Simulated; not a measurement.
Level of theory: DFT PBE, scalar-relativistic, plane waves, PAW. Settings: cutoff 420 eV, Γ-centred meshes spaced at most about 0.3 Å⁻¹ (2π included), Gaussian smearing. No spin polarisation.

The zero of energy is the elements' standard structures at the same level (N₂ as a molecule); no fitted shifts are applied.

Temperature and zero-point effects are left out. Larger cells and other orderings weren't all tried, so the list isn't exhaustive. Kohn–Sham gaps at this level usually fall short of measured ones.

A search for AlB2N3 gave 15 distinct relaxed structures. Coordination counts N atoms around Al and B (those within 1.25 times the shortest such distance or 1.15 times the sum of covalent radii; a plus sign parts nearer from farther groups). Cells relaxed within their symmetry can be saddle points.

Q: Which structure of AlB2N3 came out lowest?

A: The one with space group Cm (No. 8), reached from: B/Al ordered on a cell of BN. It has a = 4.641 Å, b = 7.935 Å, c = 3.237 Å, β = 113.2°, 9.1 Å³/atom, a gap of 3.23 eV on the mesh. Al is surrounded by 4 N at 1.84–1.99 Å; B is surrounded by 3 N at 1.44–1.52 Å; N on a site of symmetry 1 is surrounded by 2 B at 1.44–1.45 Å and 1 Al at 1.84 Å; N on a site of symmetry m is surrounded by 2 B at 1.52 Å and 2 Al at 1.93–1.99 Å. Its energy over the elements is −1.085 eV/atom. It lies below the elements, which doesn't yet make it stable against other compounds or structures. An observed structure of this formula, if there is one, may be missing.

```yaml
crystal:
  lattice:
    - [2.32031, -3.96745, 0.00000]
    - [2.32031, 3.96745, 0.00000]
    - [-1.27656, 0.00000, 2.97487]
  atoms:
    - { symbol: Al, position: [0.73290, 0.73290, 0.18949] }
    - { symbol: B, position: [0.32612, 0.98488, 0.95925] }
    - { symbol: B, position: [0.98488, 0.32612, 0.95925] }
    - { symbol: N, position: [0.66840, 0.29232, 0.01843] }
    - { symbol: N, position: [0.99268, 0.99268, 0.84704] }
    - { symbol: N, position: [0.29232, 0.66840, 0.01843] }
```

Q: How much higher is the P-1 structure with 11.1 Å³/atom and coordination Al 3+1, B 3 (reached from: a relaxed cell, shaken at random and relaxed again)?

A: 29 meV/atom. Its gap on the mesh is 3.71 eV.

Q: How much higher is the P-62m structure with 11.4 Å³/atom and coordination Al 3, B 3 (reached from: B/Al ordered on a cell of BN)?

A: 0.34 eV/atom. Its gap on the mesh is 3.11 eV.

Some candidate types were left out of the draw beforehand, so a known form may be missing.
